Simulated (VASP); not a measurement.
# C: hybrid whose share of exact exchange follows its own dielectric constant

C, Fd-3m (no. 227), 2 atoms in the cell. Dielectric-dependent range-separated hybrid (a quarter at short range), share of exact exchange made self-consistent with the dielectric constant; PAW potentials C (PBE set).

Valence electrons counted for the screening: 8; Cycles of the dielectric constant: 3.

## Input

INCAR.step1:
```
SYSTEM = C
PREC = Accurate
ENCUT = 450
EDIFF = 1E-8
ISMEAR = 0
SIGMA = 0.02
LREAL = .False.
LASPH = .True.
GGA_COMPAT = .False.
ALGO = Normal
NELM = 150
ISIF = 2
LWAVE = .True.
LCHARG = .False.
GGA = PE
LCALCEPS = .True.
KPAR = 4
```

INCAR.step2, as INCAR.step1 but for:
```
- EDIFF = 1E-8
+ EDIFF = 1E-7
+ LHFCALC = .True.
+ LMODELHF = .True.
+ AEXX = 0.1783
+ BEXX = 0.25
+ HFSCREEN = 1.287
+ PRECFOCK = Fast
+ NKRED = 2
+ ISTART = 1
+ HFRCUT = -1
```

INCAR.step3, as INCAR.step2 but for:
```
- AEXX = 0.1783
+ AEXX = 0.1817
```

INCAR.step5, as INCAR.step3 but for:
```
- EDIFF = 1E-7
- LWAVE = .True.
- NKRED = 2
- LCALCEPS = .True.
+ EDIFF = 1E-6
+ LWAVE = .False.
```

KPOINTS:
```
k-points
0
Gamma
  4 4 4
```

KPOINTS_OPT:
```
path GXWKGLUWLK,UX
5
line-mode
reciprocal
 0.0000000000  0.0000000000  0.0000000000  G
 0.5000000000  0.0000000000  0.5000000000  X

 0.5000000000  0.0000000000  0.5000000000  X
 0.5000000000  0.2500000000  0.7500000000  W

 0.5000000000  0.2500000000  0.7500000000  W
 0.3750000000  0.3750000000  0.7500000000  K

 0.3750000000  0.3750000000  0.7500000000  K
 0.0000000000  0.0000000000  0.0000000000  G

 0.0000000000  0.0000000000  0.0000000000  G
 0.5000000000  0.5000000000  0.5000000000  L

 0.5000000000  0.5000000000  0.5000000000  L
 0.6250000000  0.2500000000  0.6250000000  U

 0.6250000000  0.2500000000  0.6250000000  U
 0.5000000000  0.2500000000  0.7500000000  W

 0.5000000000  0.2500000000  0.7500000000  W
 0.5000000000  0.5000000000  0.5000000000  L

 0.5000000000  0.5000000000  0.5000000000  L
 0.3750000000  0.3750000000  0.7500000000  K

 0.6250000000  0.2500000000  0.6250000000  U
 0.5000000000  0.0000000000  0.5000000000  X
```

POSCAR:
```
C
1.0
    0.0000000000      1.7833700000      1.7833700000
    1.7833700000      0.0000000000      1.7833700000
    1.7833700000      1.7833700000      0.0000000000
C
2
Direct
    0.7500000000      0.7500000000      0.7500000000
    0.5000000000      0.5000000000      0.5000000000
```

Commands (each step's output is kept before the next begins):
```
cat potpaw_PBE.64/C/POTCAR > POTCAR
cp INCAR.step1 INCAR
mpirun -np 4 vasp_std > vasp.out
cp INCAR.step2 INCAR
mpirun -np 4 vasp_std > vasp.out
cp INCAR.step3 INCAR
mpirun -np 4 vasp_std > vasp.out
mpirun -np 4 vasp_std > vasp.out
cp INCAR.step5 INCAR
mpirun -np 4 vasp_std > vasp.out
```

## Result

- Gap, path and mesh (eV): 5.59
- Direct gap, path and mesh (eV): 7.23
- Share of exact exchange (from 1/ε∞): 0.182
- Screening parameter (1/Å): 1.29

Cycles:

| Step | Dielectric constant | Exact exchange at long range | Gap on the mesh (eV) |
|---|---|---|---|
| 0 | 5.61 | - | 4.44 |
| 1 | 5.50 | 0.178 | 6.40 |
| 2 | 5.50 | 0.182 | 6.43 |
| 3 | 5.50 | 0.182 | 6.43 |

Limits: Unscreened exchange converges slowly with the k mesh, and this mesh is modest; the dielectric constant comes from finite fields on this mesh and isn't converged with it; the cycles sample the exchange on half the mesh in each direction and the last run on all of it, so only the last gap is the result.

VASP 6.6.1 took 126 s on 4 cores (Intel Xeon Platinum 8559C (Emerald Rapids)), a shared host.
